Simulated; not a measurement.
The cell of Be4ZnSe is invented: random cell by space group and Wyckoff sites (Pm, No. 6). Lengths were set from tabulated atomic sizes, so they are only a guess.

Space group Pm (No. 6). a = 3.844 Å, b = 5.185 Å, c = 3.907 Å, α = 90.00°, β = 100.95°, γ = 90.00°
```
atom  site  symmetry       x       y       z
  Be    1a         m  0.8924  0.0000  0.1489
  Be    2c         1  0.9357  0.3112  0.4057
  Be    1a         m  0.2125  0.0000  0.8038
  Zn    1a         m  0.7180  0.0000  0.6699
  Se    1b         m  0.1992  0.5000  0.0037
```

All numbers below come from an electronic-structure code, DFT PBE, scalar-relativistic, plane waves, PAW. Cutoff 420 eV, Gaussian smearing, Γ-centred meshes. Cell and atoms relax first on a coarse mesh, the cell is then made exact in the group found at 0.06 to 0.08 Å, and last on a converged mesh; the steps can't lower the symmetry of their start. No spin polarisation.

A guess keeps its type if space group and coordination stay and the shape of the cell changes little (axis ratios within about 15 %, angles within 6°); the volume may change.

Question: Will the relaxed cell still be of the starting type?

Answer: It doesn't keep its type. The symmetry goes from Pm (No. 6) to Amm2 (No. 38). The volume per atom grows by 5.4 %, from 12.7 to 13.4 Å³. The shortest distance goes from 1.86 Å (Be–Zn) to 2.08 Å (Be–Be). Counting neighbours within 15 % of an atom's shortest distance, the start has Be 3/4, Se 4, Zn 3 and the end Be 4/8, Se 6, Zn 6. In detail, at the end Be on a site of symmetry mm2 has 5 Be at 2.08–2.25 Å and 3 Zn at 2.19–2.22 Å; around Zn lie 6 Be at 2.18–2.24 Å and 4 Be at 2.76 Å; Se has 6 Be at 2.45–2.56 Å; 2 more sites not described.

```xyz
6
Lattice="6.4379 0.0000 0.0000 0.0000 1.9168 3.2675 0.0000 -1.9168 3.2675" Properties=species:S:1:pos:R:3 pbc="T T T"
Be    0.0000    0.0000    4.5754
Be    4.4606    0.0000    3.6248
Be    1.9773    0.0000    3.6248
Be    0.0000    0.0000    2.4934
Zn    0.0000    0.0000    0.2576
Se    3.2189    0.0000    1.5161
```

The zero of energy is the elements' standard structures at the same level; no fitted shifts are applied.

Question: At what energy does it end?

Answer: +0.23 eV/atom. It can't be a ground state, since the elements alone are lower.

The last run used a 6×10×10 mesh (in the run's order of axes) for its 6-atom cell and Gaussian smearing of 0.10 eV. The reference form of Se is held partly by dispersion forces, which this level lacks. Symmetry constrained the relaxation, so the result can be a saddle point. Another cell of the same search, in Cm, lies 189 meV/atom lower, so this cell isn't the stable form at this level.

In counts of neighbours, a slash parts the counts of unlike sites.

Run times: 3 of the runs behind this (PBE cell relaxation; inputs of 6 atoms) needed 2 to 5.3 min of wall time each, on one thread of Intel Xeon at 2.5 GHz (Skylake/Cascade Lake). Launch command: `dft run input.yaml --threads 1 --pin off --max-ram 2560MiB --backend cpu --events-out ev --progress --plain --runs-dir out`. The hosts were shared, and the program was a development build.
